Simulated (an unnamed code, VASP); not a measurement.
## One calculation of CuO, two programs

Contents of INCAR:

```
ALGO     = Normal         # electronic algorithm
EDIFF    = 1E-6           # SCF threshold, eV
ENCUT    = 520            # plane-wave cutoff, eV
GGA      = PE             # functional
ISIF     = 2              # what is computed and relaxed
ISMEAR   = -1             # smearing method
LASPH    = T              # aspherical terms in the spheres
LCHARG   = T              # write CHGCAR
LELF     = T              # ELF
LREAL    = F              # projectors in reciprocal space
LVHAR    = T            
LWAVE    = F              # write WAVECAR
NBANDS   = 16             # bands
NELM     = 60             # most SCF steps
PREC     = Accurate       # precision mode
SIGMA    = 0.05           # smearing width, eV
```

The input KPOINTS:

```
k-points
0
Gamma
  10 10 10
```

POSCAR

```
CuO
1.0
    2.5004431193      0.0000000000      0.0000000000
    0.0000000000      2.5004431193      0.0000000000
    0.0000000000      0.0000000000      2.5004431193
Cu O
1 1
Direct
    0.0000000000      0.0000000000      0.0000000000
    0.5000000000      0.5000000000      0.5000000000
```

File input.yaml:

```yaml
crystal:
  lattice:
    - [2.5004431193, 0.0, 0.0]
    - [0.0, 2.5004431193, 0.0]
    - [0.0, 0.0, 2.5004431193]
  atoms:
    - { symbol: Cu, position: [0.0, 0.0, 0.0] }
    - { symbol: O, position: [0.5, 0.5, 0.5] }
kpoints:
  mp_grid: { grid: [10, 10, 10] }
scf:
  occupations: { method: fermi_dirac, width: 0.05 }
hamiltonian:
  xc: pbe
  pseudopotentials: { kind: all_electron, lapw: { basis_error: 0.0005 } }
output:
  forces: true
  stress: true
  eigenvalues: true
```

Change from the starting cell: volume scaled by 0.94.

Alike in both runs: task single point; functional PBE; k mesh 10 × 10 × 10; occupations fermi-dirac, width 0.05 eV; no spin polarisation.

|  | VASP | unnamed code |
| --- | --- | --- |
| version | VASP 6.6.1 | unnamed code |
| potentials or method | VASP PAW PBE potentials, release 64 (Cu, O) | all-electron LAPW, scalar-relativistic |
| plane-wave cutoff (eV) | 520 | see its input |

VASP gave:

* gap on the k mesh at the Fermi level (eV): none
* pressure (GPa): 40.0

Task: What did the unnamed code give for the same quantities?

Result: gap on the k mesh at the Fermi level (eV): none; pressure (GPa): 39.6.

A gap of «none» marks a metal or a gap that the smearing closes. The unnamed code ran all-electron here, so the differences hold the error of VASP's frozen core and of both bases.

Caveats: an odd number of electrons without spin polarisation forces a metal; a magnetic or distorted state may lie lower; the run has no spin polarisation; semilocal functionals often make such compounds metallic where correlation or magnetic order opens a gap, which also shifts bond lengths; so large a pressure means that the cell lies far from this level's equilibrium, or that cutoff or potentials fall short (VASP).

How long it took:

- unnamed code: 6.6 s of wall time on 1 thread of an AMD EPYC 7R43 (Zen 3), started by `dft run input.yaml --threads 1 --pin off --max-ram 3072MiB --backend cpu --events-out ev --progress --plain --runs-dir out`.

Each time is that of a single run on a host shared with other jobs, which can slow it. A run may also have computed things that aren't shown. The unnamed code was a development build. These times show the scale of the cost.
